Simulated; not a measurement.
Computed with DFT PBE, scalar-relativistic, plane waves, PAW. Settings: cutoff 420 eV, Γ-centred meshes spaced at most about 0.3 Å⁻¹ (2π included), Gaussian smearing. No spin polarisation in the final relaxations.

Temperature and zero-point effects are left out.

Two forms of HfBrF3 were relaxed alike.

1.

```cif
data_structure
_symmetry_space_group_name_H-M 'Cmmm'
_symmetry_Int_Tables_number 65
_cell_length_a 5.7545
_cell_length_b 6.1956
_cell_length_c 4.2162
_cell_angle_alpha 90.000
_cell_angle_beta 90.000
_cell_angle_gamma 90.000
_cell_volume 150.32
loop_
_atom_site_label
_atom_site_type_symbol
_atom_site_symmetry_multiplicity
_atom_site_Wyckoff_symbol
_atom_site_fract_x
_atom_site_fract_y
_atom_site_fract_z
_atom_site_occupancy
Hf1 Hf 2 a 0.00000 0.00000 0.00000 1
Br1 Br 2 c 0.50000 0.00000 0.50000 1
F1 F 2 d 0.00000 0.00000 0.50000 1
F2 F 4 e 0.25000 0.25000 0.00000 1
```

2.

```cif
data_structure
_symmetry_space_group_name_H-M 'Pm-3m'
_symmetry_Int_Tables_number 221
_cell_length_a 4.2209
_cell_length_b 4.2209
_cell_length_c 4.2209
_cell_angle_alpha 90.000
_cell_angle_beta 90.000
_cell_angle_gamma 90.000
_cell_volume 75.20
loop_
_atom_site_label
_atom_site_type_symbol
_atom_site_symmetry_multiplicity
_atom_site_Wyckoff_symbol
_atom_site_fract_x
_atom_site_fract_y
_atom_site_fract_z
_atom_site_occupancy
Hf1 Hf 1 a 0.00000 0.00000 0.00000 1
Br1 Br 1 b 0.50000 0.50000 0.50000 1
F1 F 3 d 0.00000 0.00000 0.50000 1
```

Task: Which would you expect to be lower, and how large is the difference?

Result: They are level within the accuracy (under 1 meV/atom apart). Cell 1 has space group Cmmm (No. 65), 15.0 Å³/atom and a gap of 0.68 eV on its mesh; cell 2 has the cubic perovskite type, space group Pm-3m (No. 221), 15.0 Å³/atom and a gap of 0.71 eV. In cell 1, Hf is surrounded by 6 F at 2.11 Å and 8 Br at 3.57–3.75 Å; Br is surrounded by 12 F at 2.88–3.10 Å (long contacts); F on a site of symmetry mmm is surrounded by 2 Hf at 2.11 Å, 2 Br at 2.88 Å, 8 F at 2.99 Å and 2 Br at 3.10 Å; 1 more site not described. In cell 2, Hf has 6 F at 2.11 Å and 8 Br at 3.66 Å; around Br lie 12 F at 2.98 Å (long contacts); F is surrounded by 2 Hf at 2.11 Å, 4 Br at 2.98 Å and 8 F at 2.98 Å. Both come from invented guesses. A third cell relaxed alike, in R3m, lies 178 meV/atom below the lower of the two.

Spin–orbit coupling, which can matter for Hf, is left out. Kohn–Sham gaps at this level usually fall short of measured ones. Cells relaxed within their symmetry can be saddle points.

Timing: 3 of the runs behind this (PBE cell relaxation; inputs of 5 atoms) took 11 to 42 s of wall time each, on one thread of Intel Xeon Platinum 8488C (Sapphire Rapids). Launch command: `dft run input.yaml --threads 1 --pin off --max-ram 2560MiB --backend cpu --events-out ev --progress --plain --runs-dir out`. The hosts were shared, and the program was a development build.
